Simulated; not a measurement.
Theory: DFT PBE, scalar-relativistic, plane waves, PAW. All cells share a 420 eV cutoff and Γ-centred k meshes spaced about 0.3 Å⁻¹ or finer (0.25 for metals, 2π included). No spin polarisation in the final relaxations.

All energies are static (0 K, no zero-point motion). All come from trial cells, and lower structures may exist.

**Question.** These unrelaxed guesses for ScAl2N3 are each relaxed within their symmetry. Order them by the energy at which they end, lowest first.
A.

```xyz
6
Lattice="3.1968 0.0000 0.0000 -1.5984 2.7685 0.0000 0.0000 0.0000 7.8098" Properties=species:S:1:pos:R:3 pbc="T T T"
Sc    0.0000    0.0000    0.0000
Al    1.5984    0.9228    5.2068
Al    0.0000    1.8457    2.6030
N     0.0000    1.8457    6.5079
N     1.5984    0.9228    1.3019
N     0.0000    0.0000    3.9049
```

B.

```xyz
12
Lattice="4.8750 -2.8150 0.0000 4.8750 2.8150 0.0000 0.0000 0.0000 5.1000" Properties=species:S:1:pos:R:3 pbc="T T T"
Sc    4.8750   -0.9385    0.0000
Sc    4.8750    0.9385    2.5500
Al    1.6253    0.9385    2.5500
Al    3.2497    1.8765    0.0000
Al    3.2497   -1.8765    2.5500
Al    1.6253   -0.9385    0.0000
N     1.6253    0.9385    0.6375
N     3.2497    1.8765    3.1875
N     4.8750   -0.9385    3.1875
N     4.8750    0.9385    0.6375
N     3.2497   -1.8765    0.6375
N     1.6253   -0.9385    3.1875
```

C.

```xyz
6
Lattice="-1.5967 2.2594 4.7900 1.5967 -2.2594 4.7900 1.5967 2.2594 -4.7900" Properties=species:S:1:pos:R:3 pbc="T T T"
Sc    0.0000    0.0000    0.0000
Al    0.0000    0.0000    6.3871
Al    0.0000    0.0000    3.1930
N     0.0000    2.2594    3.1930
N     1.5967    0.0000    1.5970
N     0.0000    2.2594    0.0000
```

D.

```xyz
6
Lattice="3.2270 0.0000 0.0000 -1.6135 2.7947 0.0000 0.0000 0.0000 7.6642" Properties=species:S:1:pos:R:3 pbc="T T T"
Sc    0.0000    0.0000    1.2263
Al    1.6135    0.9316    4.4452
Al    0.0000    0.0000    7.0127
N     1.6135    0.9316    2.5292
N     0.0000    0.0000    5.0967
N     0.0000    1.8631    0.0000
```

**Answer.** B (ends in Cmc2_1, 0 meV/atom), A (ends in P-3m1, 88 meV/atom), C (ends in Immm, 112 meV/atom), D (ends in P3m1, 122 meV/atom).

With atoms moved at random, Cmc2_1 and P-3m1 came back. Without a clear test, and held by symmetry: Immm and P3m1.

Some candidate types were left out of the draw beforehand, so a known form may be missing.

Timing: 8 of the runs behind this (PBE cell relaxation; inputs of 6 to 12 atoms) took 4.5 to 66 s of wall time each (median 20 s), on one thread of Intel Xeon 6975P-C (Granite Rapids). Launch command: `dft run input.yaml --threads 1 --pin off --max-ram 2560MiB --backend cpu --events-out ev --progress --plain --runs-dir out`. The hosts were shared with other jobs. The program was a development build.
